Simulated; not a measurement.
## A relaxed cell of BPO₄ against its rivals

Atoms and cell were relaxed at zero pressure (-2.0 % in volume from the start). The relaxed cell:

```
O P B
1.0
     0.00000    4.35116    0.00000
     4.35116    0.00000    0.00000
     2.17558    2.17558   -3.32973
O P B
4 1 1
Direct
  0.38551 0.26566 0.74622
  0.73434 0.13172 0.25378
  0.86828 0.98813 0.74622
  0.01187 0.61449 0.25378
  0.00000 0.00000 0.00000
  0.75000 0.25000 0.50000
```

Space group I-4 (No. 82); conventional cell a = 4.351 Å, b = 4.351 Å, c = 6.659 Å, α = 90.00°, β = 90.00°, γ = 90.00°.

All energies were calculated with an electronic-structure code (r2SCAN; 500 eV; 6×6×6 Γ-centred mesh; fermi-dirac occupations of width 0.100 eV). Spin: none; no U, no spin-orbit coupling.

What is its formation energy?

-2.480 eV an atom at 0 K against the elements' lowest computed crystals and the free molecules of gases, with no empirical correction.

Does it lie on the convex hull?

Among the phases that we computed and relaxed alike, the lowest mixture with other formulas is 42 % B₂O₃ + 58 % P2O5 (shares of atoms). The cell lies 185 meV an atom below it, so this formula doesn't split. No lower structure of the same formula is in the table beyond the error of 20 meV, so it is stable at this level.

The start was: a known structure type with other elements put in, at an estimated volume. An invented cell need not be a known compound.

Caveats: differences under 20 meV an atom lie within the error of meshes and cutoff; the relaxation keeps the start's symmetry, so a distorted cell may lie lower.

The run behind this (6 atoms in its input) took 56 s of wall time on 2 threads of Intel Xeon 6975P-C (Granite Rapids), with a peak memory of 0.6 GiB. Command: `dft run input.yaml --threads 2 --pin off --max-ram 3584MiB --backend cpu --events-out ev --progress --plain --runs-dir out`. The host was shared with other jobs. The program was a development build.
